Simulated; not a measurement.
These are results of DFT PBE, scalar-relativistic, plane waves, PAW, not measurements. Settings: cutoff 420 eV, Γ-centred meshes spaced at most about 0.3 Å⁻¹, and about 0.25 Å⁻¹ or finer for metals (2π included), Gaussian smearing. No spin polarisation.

All energies are static (0 K, no zero-point motion).

Compare these two cells of YMgF₃, each relaxed at this level.

1. Space group Pm-3m (No. 221), cubic, a = 4.513 Å. Y has 6 F at 2.26 Å; Mg has 12 F at 3.19 Å (long against the sum of covalent radii); F is surrounded by 2 Y at 2.26 Å, 4 Mg at 3.19 Å and 8 F at 3.19 Å.

2. Space group Pm (No. 6), monoclinic, a = 4.206 Å, b = 3.725 Å, c = 6.222 Å, β = 109.6°. Y has 6 F at 2.19–2.31 Å; Mg is surrounded by 2 F at 2.04–2.10 Å; around F on its first site lie 2 Y at 2.19–2.21 Å; F on its second site has 1 Mg at 2.04 Å and 2 Y at 2.31 Å; F on its third site has 1 Mg at 2.10 Å and 2 Y at 2.29 Å.

**Question.** Which form is favoured at zero pressure, and by what margin per atom?

**Answer.** Cell 2 is lower, by 123 meV/atom. Cell 1 has the cubic perovskite type, space group Pm-3m (No. 221), 18.4 Å³/atom and a gap of 0.83 eV on its mesh; cell 2 has space group Pm (No. 6), 18.4 Å³/atom and no gap. Counting F atoms around Mg and Y (those within 1.25 times the shortest such distance or 1.15 times the sum of covalent radii, 1.27 where that leaves under three; the shortest distance is added where it exceeds 1.18 times the sum of covalent radii), cell 1 has Y 6, Mg 12 from 3.2 Å and cell 2 has Y 6, Mg 2. Both come from invented guesses. Shaken at random and relaxed again, cell 2 came back.

Kohn–Sham gaps at this level usually fall short of measured ones. Cells without such a test can be saddle points.
